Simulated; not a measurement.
XPS core lines in Li3Ga2

Cell: an entry of the Crystallography Open Database (COD), its atoms then relaxed with PBE in this cell, repeated to a supercell; a hole's nearest image is 6.8 Å away.

Space group R-3m:H (No. 166); a = 4.3670, c = 13.8960 Å, γ = 120.00°.

```csv
site,Wyckoff,site symmetry,x,y,z
Li1,6c,3m,0.0000,0.0000,0.4035
Li9,3a,-3m,0.0000,0.0000,0.0000
Ga13,6c,3m,0.0000,0.0000,0.7990
```

One atom of each set is listed; the run and its k-mesh use a cell of 20 atoms with edges of 6.85, 6.85, 6.85 Å.

All values are calculated (DFT, PBE, plane waves and PAW, scalar-relativistic, 420 eV cutoff, Γ-centred 4×4×4 k-points, Fermi–Dirac smearing 0.05 eV), not measured.

Each value is a total-energy difference between the cell with one core hole and the ground state (ΔSCF), counted from the Fermi energy. 

Problem. Give the Ga 2p lines of each distinct site.

Solution. 

```json
{"line": "Ga 2p", "atom": "13", "first shell": "11 Li at 2.67–3.12 Å, 3 Ga at 2.70 Å", "E_B (eV)": "1120.9", "j = l + ½ / j = l − ½ (eV)": "1111.9 / 1139.0"}
```

For p, d and f shells E_B is the weighted mean of the two lines, whose splitting comes from the free atom's Dirac orbitals.

Absolute PBE values can be off by an eV or more. Multiplets, satellites and widths aren't calculated.

The run behind this (20 atoms in its input) took 2.9 min of wall time on one thread of Arm Neoverse V1. Launch command: `dft run input.yaml --threads 1 --pin off --max-ram 2560MiB --backend cpu --events-out ev --progress --plain --runs-dir out`. The host was shared with other jobs. The program was a development build.
